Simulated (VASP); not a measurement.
Here is a VASP 6.6.1 calculation.

The input INCAR:

```
SYSTEM = GeSe
ALGO = Normal ; EDIFF = 1E-6
ENCUT = 520 ; GGA = CA
ISIF = 2 ; ISMEAR = 0
LASPH = .TRUE. ; LCHARG = .FALSE.
LREAL = .FALSE. ; LWAVE = .FALSE.
NBANDS = 17 ; NELM = 100
PREC = Accurate ; SIGMA = 0.01
```

File KPOINTS:

```
k-points
0
G
  12 12 12
  0 0 0
```

Contents of POSCAR:

```
GeSe
1.0
    0.0000000000      2.7805553122      2.7805553122
    2.7805553122      0.0000000000      2.7805553122
    2.7805553122      2.7805553122      0.0000000000
Ge Se
1 1
Direct
    0.0000000000      0.0000000000      0.0000000000
    0.5000000000      0.5000000000      0.5000000000
```

Potentials or basis: VASP PAW LDA potentials, release 64 (Ge_d, Se).

Command:

```bash
$ cat potpaw_LDA.64/Ge_d/POTCAR potpaw_LDA.64/Se/POTCAR > POTCAR
$ mpirun -np 1 vasp_std > vasp.out
```

(1) Estimate the pressure.

(2) Predict the band gap on the k mesh.

Results:

(1) -1.4 GPa.

(2) 0.27 eV, direct.

Run time: the LDA single point behind this (2 atoms in its input) took 27 s (wall time) on one MPI rank of Intel Xeon Platinum 8488C (Sapphire Rapids). The host was shared with other jobs.
